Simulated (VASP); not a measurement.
A run of VASP 6.6.1:

File INCAR:

```
ALGO = Fast
EDIFF = 1E-7
EDIFFG = -0.04
ENCUT = 600
GGA = PE
IBRION = 2
ISIF = 3
ISMEAR = 0
LASPH = True
LCHARG = False
LREAL = False
LWAVE = False
NELM = 100
NSW = 90
PREC = Accurate
SIGMA = 0.1
```

KPOINTS

```
k-points
0
Gamma
  6 6 6
```

Contents of POSCAR:

```
HfSi2
1.0
   -2.1005336565      3.2973493445      3.5700930557
    2.1005336565     -3.2973493445      3.5700930557
    2.1005336565      3.2973493445     -3.5700930557
Hf Si
2 4
Direct
    0.2970000000      0.5470000000      0.7500000000
    0.7030000000      0.4530000000      0.2500000000
    0.1030000000      0.1630000000      0.9400000000
    0.7230000000      0.1630000000      0.5600000000
    0.2770000000      0.8370000000      0.4400000000
    0.8970000000      0.8370000000      0.0600000000
```

Potentials or basis: VASP PAW PBE potentials, release 64 (Hf_pv, Si).

Launch:

```console
$ cat potpaw_PBE.64/Hf_pv/POTCAR potpaw_PBE.64/Si/POTCAR > POTCAR
$ mpirun -np 1 vasp_std > vasp.out
```

Hardware: 1 thread of Intel(R) Xeon(R) 6975P-C (Granite Rapids) (shared host).

Question: Estimate the wall time of this run.

Answer: Run time: 31 min on 1 thread of Intel(R) Xeon(R) 6975P-C (Granite Rapids) (shared host), peak memory 0.36 GiB. Counts: scf iterations 334, k points 46, ion steps 25.
